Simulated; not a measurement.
## YGaSnH, settings compared

Run with:

```bash
dft run input.yaml --threads 1 --pin off --max-ram 2560MiB --backend cpu --events-out ev --progress --plain --runs-dir out
```

input.yaml:

```yaml
crystal:
  lattice:
    - [2.174895, 3.767023, 0.0]
    - [-2.174895, 3.767023, 0.0]
    - [0.0, 0.0, 4.927784]
  atoms:
    - { symbol: H, position: [0.6667, 0.6666, 0.964] }
    - { symbol: Sn, position: [0.3333, 0.3334, 0.4465] }
    - { symbol: Ga, position: [0.6667, 0.6666, 0.6164] }
    - { symbol: "Y", position: [0.0, 0.0, 0.0] }
  symmetry: { tolerance: 0.0003 }
kpoints:
  mp_grid: { grid: [5, 5, 4], shift: [0, 0, 0] }
magnetization:
  spin_polarized: false
scf:
  occupations: { method: fermi_dirac }
hamiltonian:
  pseudopotentials: { kind: paw }
  xc: r2scan
basis:
  ecutwfc: 500
output:
  forces: true
  stress: true
  eigenvalues: true
```

Origin of the cell: a known structure type with other elements, at an estimated volume, so it need not be a known compound.

The smearing width isn't typed, so it takes its default of 0.1 eV.

Output of this run (shortened):

```
Warning: the atoms were moved onto the symmetric positions of the space group found under crystal.symmetry.tolerance 3.0e-4 (fractional; no operation is sought that the atoms, as they stand i […]
Pseudopotentials: kind: paw
Pseudopotential: H, paw, valence charge 1, recommended cutoff 500 eV (meta_gga), H.paw
Pseudopotential: Sn, paw, valence charge 14, recommended cutoff 500 eV (meta_gga), Sn.paw
Pseudopotential: Ga, paw, valence charge 13, recommended cutoff 500 eV (meta_gga), Ga.paw
Pseudopotential: Y, paw, valence charge 11, recommended cutoff 500 eV (meta_gga), Y.paw
Functional definition: r2SCAN
  exchange = r2scan_x(k0 = k0, k1 = k1, a1 = a1)
  correlation = r2scan_c
Crystal: 4 atoms, lattice volume = 80.745 Å³
Basis set: ecut = 500 eV, 2015 PW (Γ), exchange–correlation on 128×128×144 points (64 copies of the dense FFT grid, shifted against one another)
[… 15 lines left out …]
Initial density: superposition of atomic densities (neutral atoms: chi_scale 0, normalization atom), corrected by the library's trained network
Functional: x = r2scan, c = r2scan; τ floored in thin density (d = 2e-4 eV/Å³)
SCF iter   1: F=—  HF=-13705.698026 eV  Δρ=7.35e-3  dr2=8.12e-2  dr2_τ=1.01e-2
SCF iter   2: F=—  HF=-13705.723694 eV  Δρ=3.80e-3  dr2=2.78e-2  dr2_τ=2.80e-4
SCF iter   3: F=—  HF=-13705.721183 eV  Δρ=2.20e-3  dr2=9.07e-3  dr2_τ=1.18e-4
SCF iter   4: F=—  HF=-13705.720453 eV  Δρ=6.15e-4  dr2=5.23e-4  dr2_τ=9.72e-6
SCF iter   5: F=—  HF=-13705.720551 eV  Δρ=2.22e-4  dr2=1.17e-4  dr2_τ=2.39e-6
SCF iter   6: F=—  HF=-13705.720585 eV  Δρ=7.53e-5  dr2=9.45e-6  dr2_τ=7.73e-8
SCF iter   7: F=—  HF=-13705.720592 eV  Δρ=2.93e-5  dr2=1.36e-6  dr2_τ=1.21e-8
SCF iter   8: F=-13705.720593 eV  HF=-13705.720593 eV  Δρ=9.27e-6  dr2=9.44e-8  dr2_τ=2.99e-9
SCF 1 converged in 8 iterations: F = -13705.720593 eV  dr2 = 9.44e-8
SCF converged after 8 iterations
Free energy (F): -13705.720593 eV
Harris-Foulkes:  -13705.720593 eV  (|F-HF|=1.74e-8)
Internal energy: -13705.646400 eV  (E = F + TS)
E sigma→0 (E₀):  -13705.683497 eV
Entropy (-TS):   -0.074193 eV (-18.548 meV/atom)
Fermi energy:    10.759309 eV
--- Per-component energies (eV) ---
  E_band       = -270.636250
  E_kinetic    = 619.725367
  E_local      = -3644.550397  (includes V_loc(G=0)·N_el)
  E_nonlocal   = 443.220092
  E_hartree    = 1762.729703
  E_xc         = -614.054107
  E_vxc        = -399.017056  (∫ρ·V_xc dr)
  E_paw        = -9004.866736  (= ΣΔE_a)
  E_vpaw       = -838.137947  (= ΣTr[D̂ρ^β])
  E_aug_tail   = -0.000454  (compensation charges beyond the density's cutoff)
  E_vtau       = 22.675266  (kinetic-family band-sum trace: ∫τ·v_τ [+ j·A + Jᵃ·Aᵃ] dr)
  E_ewald      = -3267.778164
  E_core_change = -0.071703  (= ΣΔE_core)
  E_smearing   = -0.074193  (= −TS)
  Σ components = -13705.720593   (vs F -13705.720593, Δ=0.00e0)
--- Forces (eV/Å), atoms counted from 1 ---
  atom   1  H      0.000000    -0.000000     0.580967
  atom   2  Sn     0.000000     0.000000     0.002070
  atom   3  Ga    -0.000000    -0.000000    -0.403001
  atom   4  Y     -0.000000    -0.000000    -0.180108
  max |Σ_I F_I| component: 7.21e-5 eV/Å
--- Stress (GPa, compression-positive) ---
       -2.079697      -0.000000      -0.000000
       -0.000000      -2.079697      -0.000000
       -0.000000      -0.000000      -3.043260
  P = ⅓ Tr σ = -2.4009 GPa (-24.009 kbar)
```

The same input was run again with these changes:

1. `hamiltonian.dispersion` default → d4
2. `kpoints.mp_grid.grid` [5, 5, 4] → [2, 2, 1]; `scf.occupations.width` default → 0.3; `scf.occupations.method` fermi_dirac → gaussian
3. `kpoints.mp_grid.grid` [5, 5, 4] → [2, 2, 1]
4. `scf.mixing.algorithm` default → anderson; `scf.mixing.beta` default → 0.3; `scf.mixing.ndim` default → 16; `scf.algorithm` default → direct_min; `kpoints.mp_grid.shift` [0, 0, 0] → [0.5, 0.5, 0.5]

```
 run        end  SCF iterations  P (GPa)  max force component (eV/Å)  moment (μB)  ΔE(σ→0) (meV/atom)
base  converged               8    -2.40                       0.581            –                   0
   1  converged               8    -3.10                       0.589            –                   –
   2  converged               8    -1.78                       0.228            –              438.23
   3  converged               8    -1.78                       0.227            –              440.78
   4  converged               6    -2.66                       0.651            –                1.44
```

Energies are compared only where functional, datasets, charge and starting cell are the same.

Not properties of the system: run 2 (too coarse or loose: `kpoints.mp_grid.grid` = [2, 2, 1], `scf.occupations.width` = 0.3), run 3 (too coarse or loose: `kpoints.mp_grid.grid` = [2, 2, 1]).

Caveats of the base run: no moments, though an odd count or open d shells may carry them; the k mesh is coarse if the cell is a metal.

Run 2: wide smearing.
Run 4: the k mesh keeps only part of the crystal's symmetry.

Time of the base run: 13 s on 1 thread of Arm Neoverse V1, with other jobs on the host, peak memory 0.48 GiB, from the program's own first density.
